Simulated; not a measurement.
Level of theory: DFT PBE, scalar-relativistic, plane waves, PAW. Settings: cutoff 420 eV, Γ-centred meshes spaced at most about 0.3 Å⁻¹, and about 0.25 Å⁻¹ or finer for metals (2π included), Gaussian smearing. Cells run with spin keep no moment; the others have no spin polarisation.

These are static total energies at zero pressure.

Compare these two cells of TiGa3Se2, each relaxed at this level.

A.

```
Ti Ga Se
1.0
     6.19480    0.00000    0.00000
     0.00000    3.65163    0.00000
    -2.73850    0.00000   11.35052
Ti Ga Se
2 6 4
Direct
  0.75629 0.75000 0.50330
  0.24371 0.25000 0.49670
  0.80947 0.75000 0.13267
  0.49848 0.25000 0.13706
  0.19053 0.25000 0.86733
  0.50152 0.75000 0.86294
  0.18088 0.75000 0.05422
  0.81912 0.25000 0.94578
  0.97879 0.25000 0.63704
  0.47020 0.75000 0.63130
  0.02121 0.75000 0.36296
  0.52980 0.25000 0.36871
```

B.

```
Ti Ga Se
1.0
     2.10173   -8.27710    0.00000
     2.10173    8.27710    0.00000
     0.00000    0.00000    3.59538
Ti Ga Se
1 3 2
Cartesian
  0.0000 0.0000 0.0000
  2.1017 0.0000 1.7977
  2.1017 3.0294 0.0000
  2.1017 -3.0294 0.0000
  2.1017 6.2831 1.7977
  2.1017 -6.2831 1.7977
```

Problem. Which form is favoured at zero pressure, and by what margin per atom?

Solution. A is lower, by 215 meV/atom. A has space group P2_1/m (No. 11), 21.4 Å³/atom and no gap on its mesh; B has space group Cmmm (No. 65), 20.8 Å³/atom and no gap. Counting Se atoms around Ga and Ti (those within 1.25 times the shortest such distance or 1.15 times the sum of covalent radii, 1.27 where that leaves under three; the shortest distance is added where it exceeds 1.18 times the sum of covalent radii; a slash parts the counts of unlike sites), A has Ti 6, Ga 1/3 from 4.0 Å and B has Ti 4, Ga 4 from 2.9 Å/4 from 3.0 Å. In A, Ti has 6 Se at 2.57–2.60 Å and 6 Ti at 3.54–3.65 Å; Ga on its first site has 3 Ga at 2.66–2.67 Å, 1 Se at 2.70 Å and 2 Ga at 2.86 Å; Se on its first site has 3 Ti at 2.58 Å and 1 Ga at 2.70 Å; 3 more sites not described. In B, Ti has 4 Se at 2.68 Å and 4 Ga at 2.77 Å; Ga on a site of symmetry mmm has 4 Ti at 2.77 Å and 4 Se at 2.90 Å; Se has 2 Ti at 2.68 Å and 6 Ga at 2.90–2.95 Å; 1 more site not described. Origin: A, invented, then shaken at random and relaxed again; B, invented.

Cells relaxed within their symmetry can be saddle points.
